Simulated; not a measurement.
Computed with an electronic-structure code, DFT PBE, scalar-relativistic, plane waves, PAW. Settings: cutoff 420 eV, Γ-centred meshes spaced at most about 0.3 Å⁻¹, and about 0.25 Å⁻¹ or finer for metals (2π included), Gaussian smearing. No spin polarisation.

All energies are static (0 K, no zero-point motion).

Compare these two cells of InGaSeS4, each relaxed at this level.

A.

```
In Ga Se S
1.0
    -3.70296    4.26383    4.94873
     3.70296   -4.26383    4.94873
     3.70296    4.26383   -4.94873
In Ga Se S
2 2 2 8
Direct
  0.00000 0.00000 0.00000
  0.50000 0.00000 0.50000
  0.89365 0.64365 0.25000
  0.10635 0.35635 0.75000
  0.50000 0.50000 0.50000
  0.50000 0.00000 0.00000
  0.23545 0.73784 0.49761
  0.74023 0.73784 0.00239
  0.75015 0.76400 0.51385
  0.75015 0.23630 0.98615
  0.76455 0.26216 0.50239
  0.25977 0.26216 0.99761
  0.24985 0.23600 0.48615
  0.24985 0.76370 0.01385
```

B.

```
In Ga Se S
1.0
     3.88607    0.00000    0.00000
     0.00115    6.70995    0.00000
     0.53262    0.37856   15.53067
In Ga Se S
2 2 2 8
Direct
  0.48629 0.15784 0.90024
  0.98627 0.65723 0.89918
  0.01972 0.00286 0.65162
  0.51999 0.50197 0.65134
  0.52964 0.17285 0.57960
  0.02968 0.67317 0.58000
  0.98537 0.89564 0.34085
  0.48615 0.60420 0.33600
  0.00273 0.91057 0.21869
  0.50257 0.62567 0.21396
  0.00050 0.99655 0.79507
  0.50055 0.49609 0.79473
  0.97535 0.31984 0.97950
  0.47521 0.81885 0.97922
```

Question: Which form is favoured at zero pressure, and by what margin per atom?

Answer: B is lower, by 246 meV/atom. A has space group Imma (No. 74), 22.3 Å³/atom and no gap on its mesh; B has space group P1 (No. 1), 28.9 Å³/atom and a gap of 0.87 eV. B holds S–S pairs (shortest 1.90 Å); in A the shortest S–S distance is 3.50 Å. In A, In is surrounded by 2 S at 2.59 Å and 4 S at 2.76 Å; Ga has 4 S at 2.31–2.42 Å; Se has 2 S at 2.48 Å and 4 S at 2.84 Å; S on its first site is surrounded by 1 Ga at 2.31 Å, 1 In at 2.59 Å and 2 Se at 2.84 Å; 1 more site not described. In B, In on its first site is surrounded by 3 S at 2.56 Å and 3 S at 2.77–2.78 Å; Ga on its first site is surrounded by 1 S at 2.23 Å and 3 Se at 2.50 Å; Se on its first site is surrounded by 3 Ga at 2.50 Å; around S on its first site lies 1 S at 1.90 Å; 10 more sites not described. Origin: A, invented; B, invented, then shaken at random and relaxed again.

No dispersion correction is applied, so the spacing and binding between layers, chains or molecules are poorly described (P1), and this can change margins and order among such cells. Kohn–Sham gaps at this level usually fall short of measured ones. Cells relaxed within their symmetry can be saddle points.
